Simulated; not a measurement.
# Si5GeC6: one candidate of a structure search

Aim: relax a trial structure of Si5GeC6 and see where it ends.

Program: an electronic-structure code. Level of theory: DFT PBE, scalar-relativistic, plane waves, PAW. These are calculated values, not measurements.

## Step 1: The structure to begin with

It takes space group P3m1 (No. 156, trigonal). Conventional cell: a = 3.118 Å, b = 3.118 Å, c = 15.365 Å, α = 90.00°, β = 90.00°, γ = 120.00°. Around Si (site symmetry 3m) lie 4 C at 1.90 to 1.91 Å. Si (site symmetry 3m) has 4 C at 1.91 Å in its first shell of neighbours. Si (site symmetry 3m) has 4 C at 1.89 to 1.90 Å in its first shell of neighbours. Around Ge (site symmetry 3m) lie 4 C at 1.94 to 2.01 Å. C (site symmetry 3m) is surrounded by 4 Si at 1.91 Å. Only part of the 12 independent sites is listed.

Structure file:

```cif
data_structure
_symmetry_space_group_name_H-M 'P3m1'
_symmetry_Int_Tables_number 156
_cell_length_a 3.1178
_cell_length_b 3.1178
_cell_length_c 15.3652
_cell_angle_alpha 90.000
_cell_angle_beta 90.000
_cell_angle_gamma 120.000
_cell_volume 129.35
loop_
_atom_site_label
_atom_site_type_symbol
_atom_site_symmetry_multiplicity
_atom_site_Wyckoff_symbol
_atom_site_fract_x
_atom_site_fract_y
_atom_site_fract_z
_atom_site_occupancy
Si1 Si 1 c 0.66667 0.33333 0.00528 1
Si2 Si 1 c 0.66667 0.33333 0.33508 1
Si3 Si 1 c 0.66667 0.33333 0.66459 1
Si4 Si 1 a 0.00000 0.00000 0.17021 1
Si5 Si 1 a 0.00000 0.00000 0.49995 1
Ge1 Ge 1 a 0.00000 0.00000 0.83449 1
C1 C 1 c 0.66667 0.33333 0.12952 1
C2 C 1 c 0.66667 0.33333 0.45924 1
C3 C 1 c 0.66667 0.33333 0.78789 1
C4 C 1 a 0.00000 0.00000 0.29437 1
C5 C 1 a 0.00000 0.00000 0.62409 1
C6 C 1 a 0.00000 0.00000 0.96528 1
```

The start is the relaxed end of an invented cell (made as: elements ordered on the sites of the SiC type, Si/Ge on Si (P3m1, No. 156)), taken up again for a closer look.

## Step 2: Probe: one point on a coarse mesh

input.yaml

```yaml
crystal:
  lattice:
    - [3.1178012, 0.0, 0.0]
    - [-1.5589006, 2.7000951, 0.0]
    - [0.0, 0.0, 15.3652333]
  atoms:
    - { symbol: Si, position: [0.6666667, 0.3333333, 0.005285] }
    - { symbol: Si, position: [0.6666667, 0.3333333, 0.335077] }
    - { symbol: Si, position: [0.6666667, 0.3333333, 0.664586] }
    - { symbol: Si, position: [0.0, 0.0, 0.170211] }
    - { symbol: Si, position: [0.0, 0.0, 0.499955] }
    - { symbol: Ge, position: [0.0, 0.0, 0.834494] }
    - { symbol: C, position: [0.6666667, 0.3333333, 0.129518] }
    - { symbol: C, position: [0.6666667, 0.3333333, 0.459235] }
    - { symbol: C, position: [0.6666667, 0.3333333, 0.787894] }
    - { symbol: C, position: [0.0, 0.0, 0.294373] }
    - { symbol: C, position: [0.0, 0.0, 0.624092] }
    - { symbol: C, position: [0.0, 0.0, 0.96528] }
basis:
  ecutwfc: 420
kpoints:
  mp_grid: { grid: [6, 6, 1] }
hamiltonian:
  xc: pbe
scf:
  occupations: { method: gaussian, width: 0.1 }
  lower_state_search: "off"
output:
  forces: true
  stress: true
  eigenvalues: true
```

Command:

```console
> dft run input.yaml --threads 4 --pin off --max-ram 8192MiB --backend cpu --events-out ev --progress --plain --runs-dir out
```

What it wrote, cut to the lines that bear on the results:

```text
Warning: RAYON_NUM_THREADS=4 ignored (pool sized by the plan → 4); use --threads N
[...]
Pseudopotentials: kind: paw
Pseudopotential: Si, paw, valence charge 4, recommended cutoff 420 eV (normal), Si.paw
Pseudopotential: Ge, paw, valence charge 14, recommended cutoff 420 eV (normal), Ge.paw
Pseudopotential: C, paw, valence charge 4, recommended cutoff 420 eV (normal), C.paw
Functional definition: PBE
[...]
Crystal: 12 atoms, lattice volume = 129.350 Å³
Basis set: ecut = 420 eV, 2511 PW (Γ), exchange–correlation on 48×48×216 points (8 copies of the dense FFT grid, shifted against one another)
Bands: 41, of which v1, the nominal top of the filled ones, is band 29 counted from 1 (28 counted from 0)
Symmetry: 6 space group operations
Space group: P3m1 (ITA 156), of the structure as read, at distance tolerance 5.1e-5 Å
k-points: 7 of 36 (time reversal used)
[...]
SCF iter   1: F=—  HF=-8980.630015 eV  |F-HF|=—  |Δ(HF+E_count)|=         —  Δρ=2.90e-3  dr2=4.41e-2  ethr=1.77e-3  ⟨swp⟩=6.3  Hψ=1377  notcnv=0
[...]
SCF iter   7: F=-8980.622620 eV  HF=-8980.622620 eV  |F-HF|=1.61e-9  |Δ(HF+E_count)|=   5.72e-8  Δρ=2.70e-6  dr2=9.96e-9  ethr=1.72e-10  ⟨swp⟩=9.1  Hψ=1110  notcnv=0
[...]
SCF converged after 7 iterations
Free energy (F): -8980.622620 eV
[...]
E sigma→0 (E₀):  -8980.622620 eV
Fermi energy:    11.019989 eV
[...]
--- Forces (eV/Å), atoms counted from 1 ---
  atom   1  Si     0.00000000     0.00000000    -0.00305180
  atom   2  Si     0.00000000     0.00000000     0.00726486
  atom   3  Si     0.00000000     0.00000000    -0.00098085
  atom   4  Si     0.00000000    -0.00000000    -0.00592434
  atom   5  Si     0.00000000    -0.00000000    -0.00677535
  atom   6  Ge     0.00000000    -0.00000000    -0.00710611
  atom   7  C      0.00000000     0.00000000     0.00177839
  atom   8  C      0.00000000     0.00000000    -0.00397422
[...]
--- Stress (GPa, compression-positive) ---
       -0.000898       0.000000      -0.000000
        0.000000      -0.000898       0.000000
       -0.000000       0.000000       0.036387
  P = ⅓ Tr σ = 0.0115 GPa (0.115 kbar)
--- Band table (eV; the first three rows and the last of 7) ---
[...]
```

Run time: 0.74 s. Hardware: 4 threads of Intel Xeon 6975P-C (Granite Rapids), shared host; peak memory 0.46 GiB.

The probe gives pressure 0.0 GPa, largest force 0.01 eV/Å, gap on this mesh 2.16 eV. The coarse relaxation is skipped.

## Step 3: Final relaxation

Edit input.yaml of step 2 so:

```diff
@@ -21,3 +21,3 @@
 kpoints:
-  mp_grid: { grid: [6, 6, 1] }
+  mp_grid: { grid: [12, 12, 2] }
 hamiltonian:
@@ -25,4 +25,3 @@
 scf:
-  occupations: { method: gaussian, width: 0.1 }
-  lower_state_search: "off"
+  occupations: { method: gaussian, width: 0.02 }
 output:
@@ -31 +30,10 @@
   eigenvalues: true
+  write_density: true
+  write_potential: true
+  elf: true
+  volumetric_format: npy
+relax:
+  adjacent_minimum: "off"
+  f_tol: 0.01
+  max_steps: 80
+  cell: { stress_tol: 0.05 }
```

Command:

```console
> dft run input.yaml --threads 4 --pin off --max-ram 8192MiB --backend cpu --events-out ev --progress --plain --runs-dir out
```

What it wrote:

```text
Warning: RAYON_NUM_THREADS=4 ignored (pool sized by the plan → 4); use --threads N
Engine: dft, x86_64-unknown-linux-gnu
[... 5 set-up lines as earlier in the session ...]
  parameter kappa = 0.804
  parameter beta = 0.06672455060314922
  exchange = pbe_x(kappa = kappa, mu = beta*pi^2/3)
  correlation = pbe_c(beta = beta)
Crystal: 12 atoms, lattice volume = 129.350 Å³
Basis set: ecut = 420 eV, 2511 PW (Γ), exchange–correlation on 48×48×216 points (8 copies of the dense FFT grid, shifted against one another)
Bands: 41, of which v1, the nominal top of the filled ones, is band 29 counted from 1 (28 counted from 0)
[... 2 set-up lines as earlier in the session ...]
k-points: 38 of 288 (time reversal used)
Non-local potential: Si, projectors of the file, l = 0: 2, l = 1: 2, l = 2: 2
Non-local potential: Ge, projectors of the file, l = 0: 2, l = 1: 2, l = 2: 3, l = 3: 1
Non-local potential: C, projectors of the file, l = 0: 2, l = 1: 2, l = 2: 1
PAW form: soft (Blöchl's): semilocal exchange-correlation on the pseudo side does not see the compensation charge
PAW one-centre angular grid: Si, 110 points (default); XC on 64 Gauss nodes
PAW one-centre angular grid: Ge, 590 points (default); XC on 64 Gauss nodes
PAW one-centre angular grid: C, 110 points (default); XC on 64 Gauss nodes
Initial density: superposition of atomic densities (neutral atoms: chi_scale 0, normalization atom), corrected by the library's trained network
Initial wavefunctions: pseudopotential atomic-orbital guess
Functional: x = pbe(κ = 0.804, μ = 0.2195149727645171), c = pbe(β = 0.06672455060314922)
SCF iter   1: F=—  HF=-8980.684728 eV  |F-HF|=—  |Δ(HF+E_count)|=         —  Δρ=3.16e-3  dr2=4.73e-2  ethr=1.77e-3  ⟨swp⟩=6.5  Hψ=7216  notcnv=0  defer=12
preconditioner: auto → Resta (q_TF=auto, 2.387 Å⁻¹)  ε∞=3.8  [insulator: Δε(μ)=2.248 eV  Ē_g=14.791 eV  σ=0.020 eV  W_gap=1.00  n_scr=28 (ndim 8)  ℏωp=24.9 eV  f_vac=0.000  D(μ)=0.00/eV (n_scr^D=0)  ε∞_Penn≈3.8]
SCF iter   2: F=—  HF=-8980.678486 eV  |F-HF|=—  |Δ(HF+E_count)|=   6.24e-3  Δρ=1.42e-3  dr2=1.04e-2  ethr=8.15e-5  ⟨swp⟩=2.2  Hψ=2164  notcnv=0  defer=217
SCF iter   3: F=—  HF=-8980.677052 eV  |F-HF|=—  |Δ(HF+E_count)|=   1.43e-3  Δρ=5.81e-4  dr2=1.32e-3  ethr=1.79e-5  ⟨swp⟩=2.0  Hψ=2663  notcnv=0  defer=225
SCF iter   4: F=—  HF=-8980.676620 eV  |F-HF|=—  |Δ(HF+E_count)|=   4.32e-4  Δρ=2.65e-4  dr2=2.27e-4  ethr=2.28e-6  ⟨swp⟩=2.0  Hψ=2574  notcnv=0  defer=225
SCF iter   5: F=—  HF=-8980.676580 eV  |F-HF|=—  |Δ(HF+E_count)|=   3.91e-5  Δρ=7.87e-5  dr2=7.64e-6  ethr=3.91e-7  ⟨swp⟩=2.0  Hψ=2403  notcnv=0  defer=225
SCF iter   6: F=—  HF=-8980.676549 eV  |F-HF|=—  |Δ(HF+E_count)|=   3.14e-5  Δρ=1.31e-5  dr2=1.72e-7  ethr=1.32e-8  ⟨swp⟩=2.0  Hψ=2565  notcnv=0  defer=227
SCF iter   7: F=-8980.676549 eV  HF=-8980.676549 eV  |F-HF|=2.92e-9  |Δ(HF+E_count)|=   5.30e-8  Δρ=2.98e-6  dr2=1.27e-8  ethr=1.72e-10  ⟨swp⟩=15.4  Hψ=11291  notcnv=0
SCF 1 converged in 7 iterations: F = -8980.676549 eV  dr2 = 1.27e-8
relax step   1: F+E_penalty+E_count = -8980.67654906 eV  Δ(F+E_penalty+E_count) = +0.000e0 eV  max|allowed force component| = 1.504e-3 eV/Å  Δτ_max = 0.0000 Å  P = +0.005 GPa  Ω = 129.350 Å³  (7 SCF iters, dr2 threshold 1.00e-7 eV, accepted)
Initial density: handed on by an earlier stage of this run
Initial wavefunctions: pseudopotential atomic-orbital guess (no wavefunctions were taken with the density)
iter 1 solved again at ethr=4.74e-7 eV; its pass at ethr=3.10e-3 eV (dr2=2.75e-4 eV) is discarded
SCF iter   1: F=—  HF=-8980.676571 eV  |F-HF|=—  |Δ(HF+E_count)|=         —  Δρ=4.97e-6  dr2=2.79e-8  ethr=4.74e-7  ⟨swp⟩=3.3  Hψ=11260  notcnv=0
eigensolver tolerance schedule: the retry pair's looser diagonalisation over-reported the residual by 9856.98 of it (diagonalisation noise at an unbounded share of the residual, at the tolerance the schedule requests for it); recorded, not acted on — ethr = c·dr2/N_el stays at c = 1.0e-1
preconditioner: auto → Resta (q_TF=auto, 2.387 Å⁻¹)  ε∞=3.8  [insulator: Δε(μ)=2.163 eV  Ē_g=14.760 eV  σ=0.020 eV  W_gap=1.00  n_scr=28 (ndim 8)  ℏωp=24.9 eV  f_vac=0.000  D(μ)=0.00/eV (n_scr^D=0)  ε∞_Penn≈3.8]
SCF iter   2: F=—  HF=-8980.676549 eV  |F-HF|=—  |Δ(HF+E_count)|=   2.22e-5  Δρ=2.47e-6  dr2=6.05e-9  ethr=4.80e-11  ⟨swp⟩=3.2  Hψ=3442  notcnv=0
SCF iter   3: F=—  HF=-8980.676549 eV  |F-HF|=—  |Δ(HF+E_count)|=  6.64e-10  Δρ=1.48e-6  dr2=2.14e-9  ethr=1.04e-11  ⟨swp⟩=2.0  Hψ=2632  notcnv=0
iter 4 did not close the SCF: its close was put off for the readings that it lacked (scf_convergence_deferred on its scf_iter line)
SCF iter   4: F=-8980.676549 eV  HF=-8980.676549 eV  |F-HF|=4.73e-11  |Δ(HF+E_count)|=   1.09e-9  Δρ=3.17e-7  dr2=1.12e-10  ethr=3.68e-12  ⟨swp⟩=2.7  Hψ=2878  notcnv=0
iter 5 did not close the SCF: its close was put off for the readings that it lacked (scf_convergence_deferred on its scf_iter line)
SCF iter   5: F=-8980.676549 eV  HF=-8980.676549 eV  |F-HF|=1.09e-11  |Δ(HF+E_count)|=  3.27e-11  Δρ=1.45e-7  dr2=2.13e-11  ethr=1.00e-12  ⟨swp⟩=2.0  Hψ=1748  notcnv=0
SCF iter   6: F=-8980.676549 eV  HF=-8980.676549 eV  |F-HF|=9.09e-12  |Δ(HF+E_count)|=  5.46e-12  Δρ=8.55e-8  dr2=5.98e-12  ethr=1.00e-12  ⟨swp⟩=4.2  Hψ=6272  notcnv=0
SCF 2 converged in 6 iterations: F = -8980.676549 eV  dr2 = 5.98e-12
relax step   2: F+E_penalty+E_count = -8980.67654906 eV  Δ(F+E_penalty+E_count) = -5.954e-9 eV  max|allowed force component| = 1.480e-3 eV/Å  Δτ_max = 0.0000 Å  P = +0.005 GPa  Ω = 129.350 Å³  stress off target by 2.42e-2 GPa  SCF on the basis re-selected at this cell (its energy is not comparable with the rows above)  (6 SCF iters)
basis re-selected at this cell: Δ(F+E_penalty+E_count) = -5.954e-9 eV, ΔP = -0.000 GPa vs the last step (what re-selecting the basis moved, of the pressure what is left beyond the Pulay correction that the steps carried, after the strain that the cell walked since its last selection, with what the two solves' SCF thresholds leave and, on support functions, any second-order correction that the steps lacked; it is no measure of the basis error at this ecutwfc). This SCF's stress stands 2.42e-2 GPa from its target on what of the cell is left free (relax.cell.stress_tol is 5.00e-2 GPa) and its largest allowed force component is 1.48e-3 eV/Å (relax.f_tol is 1.00e-2 eV/Å): within both
SCF converged after 6 iterations
Free energy (F): -8980.676549 eV
Harris-Foulkes:  -8980.676549 eV  (|F-HF|=9.09e-12)
Internal energy: -8980.676549 eV  (E = F + TS)
E sigma→0 (E₀):  -8980.676549 eV
Fermi energy:    11.015934 eV
--- Per-component energies (eV) ---
  E_band       = 37.174948
  E_kinetic    = 875.025380
  E_local      = -4787.825556  (includes V_loc(G=0)·N_el)
  E_nonlocal   = 706.213227
  E_hartree    = 2141.444421
  E_xc         = -649.899685
  E_vxc        = -669.626935  (∫ρ·V_xc dr)
  E_paw        = -5181.548293  (= ΣΔE_a)
  E_vpaw       = -369.500333  (= ΣTr[D̂ρ^β])
  E_aug_tail   = 0.000321  (compensation charges beyond the density's cutoff)
  E_ewald      = -2084.086364
  E_smearing   = -0.000000  (= −TS)
  E_closure    = -0.000000  (closes the sum)
  Σ components = -8980.676549   (vs F -8980.676549, Δ=0.00e0)
--- Forces (eV/Å), atoms counted from 1 ---
  atom   1  Si     0.00000000     0.00000000     0.00063197
  atom   2  Si     0.00000000     0.00000000     0.00124366
  atom   3  Si     0.00000000     0.00000000     0.00146269
  atom   4  Si     0.00000000    -0.00000000     0.00062446
  atom   5  Si     0.00000000    -0.00000000     0.00119157
  atom   6  Ge     0.00000000    -0.00000000     0.00033028
  atom   7  C      0.00000000     0.00000000    -0.00147989
  atom   8  C      0.00000000     0.00000000    -0.00108943
  atom   9  C      0.00000000     0.00000000    -0.00027282
  atom  10  C      0.00000000    -0.00000000    -0.00122275
  atom  11  C      0.00000000    -0.00000000    -0.00123092
  atom  12  C      0.00000000    -0.00000000    -0.00018812
  max |Σ_I F_I| component: 7.10e-7 eV/Å
--- Stress (GPa, compression-positive) ---
       -0.004878       0.000000      -0.000000
        0.000000      -0.004878       0.000000
       -0.000000       0.000000       0.024170
  P = ⅓ Tr σ = 0.0048 GPa (0.048 kbar)
--- Band table (eV; the first three rows and the last of 38) ---
  k-point 0: bands = ["-14.1031", "-14.0842", "-14.0842", "-13.9956", "-13.9956", "-5.7418", "-5.2540", "-5.1411", "-3.7801", "-3.6182", "-2.2280", "1.0800", "3.3238", "3.4935", "7.1306", "7.2596", "8.3302", "8.3302", "8.5830", "8.5830", "8.7594", "8.7594", "9.2601", "9.2601", "9.4372", "9.4372", "9.6083", "9.9343", "9.9343", "14.0689", "14.5088", "14.6032", "15.1942", "15.9093", "15.9347", "16.1091", "16.1091", "16.3486", "16.3486", "16.5449", "16.5449"]
  k-point 1: bands = ["-14.1031", "-14.0842", "-14.0842", "-13.9956", "-13.9956", "-5.6594", "-5.5422", "-4.6225", "-4.4848", "-2.8381", "-2.6782", "1.7511", "1.9043", "5.1964", "5.3585", "8.3548", "8.3548", "8.4957", "8.4957", "8.8268", "8.8861", "8.9098", "8.9098", "9.0961", "9.0961", "9.5277", "9.5277", "9.9199", "9.9199", "14.1484", "14.2484", "15.0652", "15.1936", "15.5367", "16.1207", "16.1207", "16.1293", "16.2578", "16.2578", "16.7071", "16.7879"]
  k-point 2: bands = ["-14.1024", "-14.0833", "-14.0795", "-13.9981", "-13.9954", "-5.6228", "-5.1361", "-5.0255", "-3.6674", "-3.5078", "-2.1265", "1.1854", "3.3960", "3.5714", "7.0828", "7.2046", "7.6648", "7.9737", "8.1287", "8.1589", "8.4004", "8.5802", "8.8362", "8.9875", "9.1428", "9.3260", "9.3751", "9.5580", "9.8208", "14.4846", "14.8138", "14.9642", "15.3527", "15.7799", "15.8587", "16.0394", "16.2836", "16.3505", "16.3555", "16.6398", "16.8379"]
  k-point 37: bands = ["-14.1025", "-14.0542", "-14.0372", "-14.0060", "-13.9981", "-1.2945", "-1.2842", "-1.2585", "-1.1755", "-1.0305", "-0.9039", "1.6533", "2.0136", "2.6098", "2.9162", "2.9613", "2.9907", "3.2055", "3.2980", "4.1895", "4.2379", "5.6359", "5.6624", "6.2684", "6.3155", "6.3833", "6.4053", "7.8849", "8.0085", "12.5846", "12.7369", "14.3295", "14.6836", "15.6007", "15.8530", "16.5175", "16.8461", "17.0240", "17.1898", "17.5614", "17.8453"]
--- Relaxed structure (1 steps of the walk, 1 accepted, 1 SCFs on fresh bases) ---
  F+E_penalty+E_count = -8980.67654906 eV   max|allowed force component| = 1.480e-3 eV/Å   (the final SCF, on the basis selected at the relaxed cell)
  cell:  # Å, volume = 129.3501 Å³
    - [3.1178012328225897, 0.0, 0.0]
    - [-1.5589006164112948, 2.700095071574804, 0.0]
    - [0.0, 0.0, 15.3652333]
  atoms:
    - { symbol: Si, position: [0.6666666666666669, 0.3333333333333334, 0.005285] }
    - { symbol: Si, position: [0.6666666666666669, 0.3333333333333334, 0.335077] }
    - { symbol: Si, position: [0.6666666666666669, 0.3333333333333334, 0.664586] }
    - { symbol: Si, position: [3.7007431948356924e-17, 9.251858648833721e-17, 0.17021100000000003] }
    - { symbol: Si, position: [3.7007431948356924e-17, 9.251858648833721e-17, 0.499955] }
    - { symbol: Ge, position: [3.7007431948356924e-17, 9.251858648833721e-17, 0.834494] }
    - { symbol: C, position: [0.6666666666666669, 0.3333333333333334, 0.129518] }
    - { symbol: C, position: [0.6666666666666669, 0.3333333333333334, 0.45923500000000006] }
    - { symbol: C, position: [0.6666666666666669, 0.3333333333333334, 0.787894] }
    - { symbol: C, position: [3.7007431948356924e-17, 9.251858648833721e-17, 0.294373] }
    - { symbol: C, position: [3.7007431948356924e-17, 9.251858648833721e-17, 0.624092] }
    - { symbol: C, position: [3.7007431948356924e-17, 9.251858648833721e-17, 0.96528] }
```

It took 7 s on 4 threads of Intel Xeon 6975P-C (Granite Rapids), shared host; peak memory 0.59 GiB.

Step by step:

```csv
step,energy from step 1 (eV/cell),largest force component (eV/Å),pressure (GPa),volume (Å³)
1,0.0000,0.0015,0.00,129.35
2,0.0000,0.0015,0.00,129.35
```

Step 1 is the start. Step 2 repeats the geometry before it on a plane-wave basis chosen anew for that cell, so its energy need not be comparable with the rows above.

|  | before | after | change |
| --- | --- | --- | --- |
| a (Å) | 3.118 | 3.118 | 0.0 % |
| b (Å) | 3.118 | 3.118 | 0.0 % |
| c (Å) | 15.365 | 15.365 | 0.0 % |
| volume (Å³/atom) | 10.78 | 10.78 | 0.0 % |
| shortest distance (Å) | 1.895 | 1.895 | 0.0 % |
| space group (0.01 Å) | P3m1 | P3m1 | same |

The run keeps the 6 symmetry operations of the start, so it could not have lowered the symmetry.

Density in a lattice plane of the grid's cell (edges 3.12 and 15.37 Å, at 0.000 of the third edge), which holds Si and Ge and C.

Values in e/Å³, 12 rows by 6 columns:
```
 1.02  0.59  0.19  0.09  0.19  0.59
53.27  4.96  0.47  0.29  0.47  4.96
 0.15  0.15  0.22  0.29  0.22  0.15
 0.94  0.70  0.40  0.27  0.40  0.70
 1.33  0.74  0.23  0.11  0.23  0.74
 0.06  0.30  0.41  0.34  0.41  0.30
 0.13  0.15  0.21  0.27  0.21  0.15
 1.08  0.79  0.43  0.28  0.43  0.79
 1.23  0.69  0.21  0.10  0.21  0.69
 0.05  0.31  0.44  0.37  0.44  0.31
 0.12  0.14  0.20  0.25  0.20  0.14
 1.24  0.90  0.46  0.29  0.46  0.90
```
Columns run along the first of these edges and rows up along the second, over one cell in 6 and 12 even steps from the bottom left corner. Atoms in the plane (fractional): Si at (0.00, 0.17), Si at (0.00, 0.50), Ge at (0.00, 0.83), C at (0.00, 0.29), C at (0.00, 0.62), C at (0.00, 0.97).

ELF in the same plane.

Ten even steps from ' ' (0.02) to '@' (0.89):
```
..####::####
##**::  ::**
  ..------..
..--**##**--
....==**==..
------------
==@@%%==%%@@
++%%**..**%%
@@##::  ::##
==--%%**%%--
::++##**##++
    ::==::  
**##**::**##
  ##%%--%%##
@@%%==  ==%%
==----::----
..++@@##@@++
..--++**++--
....::--::..
**@@%%--%%@@
```
Columns run along the first of these edges and rows up along the second, over one cell in 6 and 20 even steps from the bottom left corner. Atoms in the plane (fractional): Si at (0.00, 0.17), Si at (0.00, 0.50), Ge at (0.00, 0.83), C at (0.00, 0.29), C at (0.00, 0.62), C at (0.00, 0.97).

Both are smooth fields of the valence electrons: close to the nuclei they are not physical.

The highest ELF values outside the cores: 0.94 on the C–Si line, 0.9 Å from C; 0.93 on the Si–C line, 0.9 Å from Si; 0.86 on the C–Ge line, 0.7 Å from C.

## Step 4: Summary of results

| quantity | value |
| --- | --- |
| symmetry at the end (tolerance 0.02 Å) | space group P3m1 (No. 156) |
| conventional cell | a = 3.118 Å, b = 3.118 Å, c = 15.365 Å, α = 90.00°, β = 90.00°, γ = 120.00° |
| volume | 10.78 Å³/atom |
| energy over the elements | -0.08 eV/atom |
| gap on the mesh | 2.16 eV |

**Reading.** The space group P3m1 (No. 156) is kept, at nearly the size of the first guess. A negative formation energy is needed for stability but isn't enough; other structures and compounds were not set against it here. No finished test with a distortion of lower symmetry is shown, so the end may be a saddle point.
